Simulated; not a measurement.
A run on SnS (rocksalt) left the output below. The cell was relaxed with r2SCAN and then strained (epitaxial -2.0 % in the xy plane, free normal strain +0.44 %), with the atoms relaxed again with r2SCAN; k points keep the names of the unstrained zone.

The cell:
```xyz
2
Lattice="0.0000 2.8455 2.9165 2.8455 0.0000 2.9165 2.8455 2.8455 0.0000" Properties=species:S:1:pos:R:3 pbc="T T T"
Sn    0.0000    0.0000    0.0000
S     2.8455    2.8455    2.9165
```

Abridged output:
```
scf.n_extra_bands = 4 over 10 filled bands (N_el = 20.0): the run solves 14 bands
Functional definition: r2SCAN
Crystal: 2 atoms, lattice volume = 47.229 Å³
Basis set: ecut = 500 eV, 1227 PW (Γ)
Bands: 14, of which v1, the nominal top of the filled ones, is band 10 counted from 1 (9 counted from 0)
Symmetry: 16 space group operations
Space group: I4/mmm (ITA 139)
k-points: 59 of 512
preconditioner: auto → none  [insulator: Δε(μ)=0.659 eV  σ=0.020 eV  ℏωp=24.2 eV]
NSCF: frozen V_eff on 9 k-points
Free energy (F): -6945.222328 eV
Fermi energy:    9.574318 eV
--- Forces (eV/Å), atoms counted from 1 ---
  atom   1  Sn      0.00000      0.00000      0.00000
  atom   2  S       0.00000      0.00000      0.00000
--- Stress (GPa, compression-positive) ---
        3.518352       0.000000       0.000000
        0.000000       3.518352       0.000000
        0.000000       0.000000       0.008952
  P = ⅓ Tr σ = 2.3486 GPa (23.486 kbar)
--- Band table (eV; the first three rows and the last of 59) ---
  k-point 0: bands = […, -13.3456, -5.9146, 4.4186, 6.0379, 6.0379, 6.2658, 13.9288, 14.5551, 14.5551, 15.1783]
  k-point 1: bands = […, -13.3467, -5.7781, 3.4320, 6.0730, 6.1991, 6.9761, 12.9227, 13.3939, 13.5032, 15.5645]
  k-point 2: bands = […, -13.3446, -5.4053, 1.9795, 6.1764, 6.2414, 8.0668, 11.5262, 11.9673, 12.0770, 15.9159]
  k-point 58: bands = […, -13.3323, -4.3840, 2.7206, 3.2042, 4.6857, 4.6857, 12.2974, 15.0023, 15.2051, 15.2051]
```

The file bands.tsv (bands near the Fermi energy, numbered from 0, rounded):
```tsv
# k_distance	band_5	band_6	band_7	band_8	band_9	band_10	band_11	band_12	band_13
# fermi_ev = 9.574318
# [0, 0, 0] at k_distance = 0.000000
# [0.5, 0, 0.5] at k_distance = 1.104059
# [0.625, 0.25, 0.625] at k_distance = 1.489681
# [0.375, 0.375, 0.75] at k_distance = 2.163061
# [0.5, 0.5, 0.5] at k_distance = 2.828230
# [0.5, 0.25, 0.75] at k_distance = 3.599475
# [0.5, 0.475, 0.525] at k_distance = 4.293595
# [-0.063802, -0.06311, 0.476074] at k_distance = 5.431132
# [-0.058919, 0.005046, 0.457438] at k_distance = 5.573815
# levels_relative_to = fermi_ev
0.000	-15.489	-5.156	-3.536	-3.536	-3.308	4.354	4.981	4.981	5.604
1.104	-13.835	-6.909	-6.505	-5.086	-4.798	2.637	5.163	5.759	5.787
1.490	-13.866	-7.955	-6.470	-4.435	-3.270	2.825	3.561	5.045	5.501
2.163	-13.936	-8.007	-6.389	-4.371	-3.087	2.953	3.540	4.714	5.664
2.828	-14.279	-9.278	-3.235	-3.189	-0.309	0.422	0.962	1.100	8.446
3.599	-13.863	-7.847	-6.051	-5.985	-1.558	1.524	4.143	4.385	7.635
4.294	-14.269	-9.257	-3.360	-3.237	-0.182	0.028	1.106	1.452	8.344
5.431	-14.264	-9.228	-3.542	-3.235	-0.175	-0.046	1.187	1.687	8.237
5.574	-14.269	-9.213	-3.501	-3.264	-0.213	-0.091	1.082	1.880	8.179
```
In order the rows are Γ, X, U, K, L, W, (1/2, 0.475, 0.525), (-0.064, -0.063, 0.476), (-0.059, 0.005, 0.457).

Problem. Which of these blocks stood in the input: relax, gw, phonons, dielectric, magnetization (spin_orbit)?

Solution. None of them. A single point prints forces and stress when the output block asks for them.

Problem. Which k mesh was typed?

Solution. 8×8×8, Γ-centred.

Problem. How were the bands filled?

Solution. With smearing of width σ = 0.02 eV (Fermi-Dirac in this run).

r2SCAN shows no clear gap: PBE's bands cross or nearly cross beside k = (-0.059, 0.005, 0.457), and the 0.12 eV read at that one point says little, since a crossing moves with the functional.

Run as `dft run input.yaml --threads 2 --pin off --max-ram 20275MiB --backend cpu --events-out ev --progress --plain --runs-dir out`. It took 2.5 s on 2 threads of AMD EPYC 7R13 Processor (Zen 3), on a shared host, load about 3.1 per core; peak host memory 0.67 GiB.

Spin-unpolarised throughout. Whether this structure exists isn't addressed.

No spin-orbit coupling is included; it can move band edges with weight on the heavy atoms by tenths of an eV.
